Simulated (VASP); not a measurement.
# Settings for Ca: band structure

Ca, Im-3m (no. 229), 1 atom in the cell. PBE; PAW potentials Ca_sv (PBE set). VASP 6.6.1.

Wanted: band energies at the path's corners within 0.02 eV.

What the run is for: bands; Route: KPOINTS_OPT.

Band energies at the path's corners: the two highest filled and two next bands alone, counted from the Fermi level of the mesh, whose own shifts they hold.

POSCAR:
```
Ca
1.0
   -2.2400000000      2.2400000000      2.2400000000
    2.2400000000     -2.2400000000      2.2400000000
    2.2400000000      2.2400000000     -2.2400000000
Ca
1
Direct
    0.0000000000      0.0000000000      0.0000000000
```

The series start from Plane-wave cutoff (eV): 300; Smearing width (eV): 0.1; k-point mesh: 10 × 10 × 10; Electronic threshold (eV): 1e-6; Precision mode (PREC): Accurate; Aspherical gradient terms in the spheres (LASPH): yes. Each series keeps the choices made before it, and each single choice may use up half of a tolerance.

## Plane-wave cutoff (eV)

| Plane-wave cutoff (eV) | Band energies at the path's corners, largest deviation (eV) | Time (s) |
|---|---|---|
| 210 | 0.044 | 7.6 |
| 260 | 0.007 | 8.9 |
| 300 | 0.004 | 9.8 |
| 340 | 0.002 | 10 |
| 420 | 0.001 | 24 |
| 520 (reference) | 0.000 | 29 |

## Smearing width (eV)

| Smearing width (eV) | Band energies at the path's corners, largest deviation (eV) | Time (s) |
|---|---|---|
| 0.4 | 0.022 | 9.2 |
| 0.3 | 0.005 | 8.2 |
| 0.2 | 0.018 | 8.0 |
| 0.15 | 0.019 | 10 |
| 0.1 | 0.011 | 8.9 |
| 0.05 (reference) | 0.000 | 11 |

These runs use the 10 × 10 × 10 mesh, and narrower widths need denser meshes.

## k-point mesh

| k-point mesh | Band energies at the path's corners, largest deviation (eV) | Time (s) |
|---|---|---|
| 4 × 4 × 4 | 0.060 | 5.9 |
| 5 × 5 × 5 | 0.081 | 5.3 |
| 6 × 6 × 6 | 0.013 | 6.3 |
| 8 × 8 × 8 | 0.050 | 9.6 |
| 10 × 10 × 10 | 0.019 | 11 |
| 12 × 12 × 12 | 0.011 | 9.8 |
| 14 × 14 × 14 | 0.007 | 17 |
| 16 × 16 × 16 | 0.005 | 16 |
| 19 × 19 × 19 (reference) | 0.000 | 21 |

## Electronic threshold (eV)

| Electronic threshold (eV) | Band energies at the path's corners, largest deviation (eV) | Time (s) |
|---|---|---|
| 0.001 | 0.102 | 7.7 |
| 0.0001 | 0.001 | 10 |
| 1e-5 | 0.000 | 12 |
| 1e-6 | 0.000 | 17 |
| 1e-7 (reference) | 0.000 | 16 |

## Precision mode (PREC)

| Precision mode (PREC) | Band energies at the path's corners, largest deviation (eV) | Time (s) |
|---|---|---|
| SingleN | 0.005 | 6.0 |
| Normal | 0.000 | 6.3 |
| Accurate (reference) | 0.000 | 10 |

## Aspherical gradient terms in the spheres (LASPH)

| Aspherical gradient terms in the spheres (LASPH) | Band energies at the path's corners, largest deviation (eV) | Time (s) |
|---|---|---|
| yes | 0.000 | 6.0 |
| no | 0.000 | 5.3 |

## Question

The rows run from the loosest to the tightest (no order: aspherical gradient terms in the spheres). For each series: choose the loosest value from which every tighter one stays within half of the tolerance; where there is no order, keep the first row unless others stay within half of the tolerance and take at least 30 % less time, and then take the fastest.

## Answer

- Plane-wave cutoff (eV): 260
- Smearing width (eV): 0.05, the tightest run, since the next looser one is off by more than half of the tolerance (convergence isn't shown beyond it)
- k-point mesh: 14 × 14 × 14
- Electronic threshold (eV): 0.0001
- Precision mode (PREC): SingleN
- Aspherical gradient terms in the spheres (LASPH): yes

## All choices together

| Input | Band energies at the path's corners, largest deviation (eV) | Time (s) |
|---|---|---|
| the program's defaults (naive) | 0.067 | 2.7 |
| chosen settings | 0.011 | 6.0 |
| reference settings throughout | 0.000 | 80 |

The chosen settings stay within the tolerance of the reference run, but the reference itself isn't shown to be converged in: Smearing width (eV).

## The input

INCAR:
```
SYSTEM = Ca
GGA = PE ; ISMEAR = 1
SIGMA = 0.05 ; LWAVE = .FALSE.
LCHARG = .FALSE. ; NBANDS = 16
PREC = SingleN ; LASPH = .TRUE.
LREAL = .FALSE. ; ALGO = Normal
EDIFF = 1E-4 ; NELM = 120
GGA_COMPAT = .FALSE. ; ENCUT = 260
```

KPOINTS:
```
Automatic mesh
0
Gamma
  14 14 14
  0 0 0
```

KPOINTS_OPT:
```
path GHNGPH,PN
12
line-mode
reciprocal
 0.0000000000  0.0000000000  0.0000000000  G
 0.5000000000 -0.5000000000  0.5000000000  H

 0.5000000000 -0.5000000000  0.5000000000  H
 0.0000000000  0.0000000000  0.5000000000  N

 0.0000000000  0.0000000000  0.5000000000  N
 0.0000000000  0.0000000000  0.0000000000  G

 0.0000000000  0.0000000000  0.0000000000  G
 0.2500000000  0.2500000000  0.2500000000  P

 0.2500000000  0.2500000000  0.2500000000  P
 0.5000000000 -0.5000000000  0.5000000000  H

 0.2500000000  0.2500000000  0.2500000000  P
 0.0000000000  0.0000000000  0.5000000000  N
```

Commands:
```
cat potpaw_PBE.64/Ca_sv/POTCAR > POTCAR
mpirun -np 1 vasp_std > vasp.out
```

The chosen input took VASP 6.6.1 6.0 s on 1 core (Intel Xeon 6975P-C (Granite Rapids)), a shared host.

## An input that fails: tetrahedra on too few k points

VASP's message: IBZKPT: tetrahedron method fails for NKPT<4. NKPT = 1.

k mesh: 10 × 10 × 10 becomes 1 × 1 × 1.

Changes against the starting input:
```
- ISMEAR = 1
- NELM = 120
+ ISMEAR = -5
+ NELM = 50
```
